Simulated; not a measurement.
Level of theory: DFT PBE, scalar-relativistic, plane waves, PAW. Settings: cutoff 420 eV, Γ-centred meshes spaced at most about 0.3 Å⁻¹, and about 0.25 Å⁻¹ or finer for metals (2π included), Gaussian smearing. No spin polarisation.

Temperature and zero-point effects are left out.

Two relaxed structures of TiMoSe4:

A.

```xyz
6
Lattice="3.4021 0.0000 0.0000 -1.7010 2.9463 0.0000 0.0000 0.0000 14.3403" Properties=species:S:1:pos:R:3 pbc="T T T"
Ti    0.0000    0.0000    7.1701
Mo    1.7010    0.9821    0.0000
Se    1.7010    0.9821    8.8122
Se    0.0000    0.0000   12.6993
Se    0.0000    0.0000    1.6409
Se    1.7010    0.9821    5.5281
```

B.

```xyz
6
Lattice="3.4237 0.0000 0.0000 -1.7119 2.9650 0.0000 0.0000 0.0000 13.7111" Properties=species:S:1:pos:R:3 pbc="T T T"
Ti    0.0000    0.0000    0.0000
Mo    0.0000    0.0000    6.8556
Se    1.7119    0.9883   12.1115
Se    0.0000    1.9767    1.5996
Se    1.7119    0.9883    5.2075
Se    0.0000    1.9767    8.5037
```

Problem. Which is lower in energy, and by how much?

Solution. A is lower, by 64 meV/atom. A has Ti and Mo ordered on 2H molybdenite sites, space group P-6m2 (No. 187), 24.0 Å³/atom and no gap on its mesh; B has space group P-3m1 (No. 164), 23.2 Å³/atom and no gap. Counting Se atoms around Mo and Ti (those within 1.25 times the shortest such distance or 1.15 times the sum of covalent radii), A and B both have Ti 6, Mo 6. Both come from invented guesses. The lowest form computed isn't among them: it has space group P3m1 (No. 156), 24.4 Å³/atom and lies 53 meV/atom below the best shown.

Weakly bound directions are ill-defined at this level, which has no dispersion term (P-6m2, P-3m1), and this can change margins and order among such cells. Cells relaxed within their symmetry can be saddle points. Some candidate types were left out of the draw beforehand, so a known form may be missing.
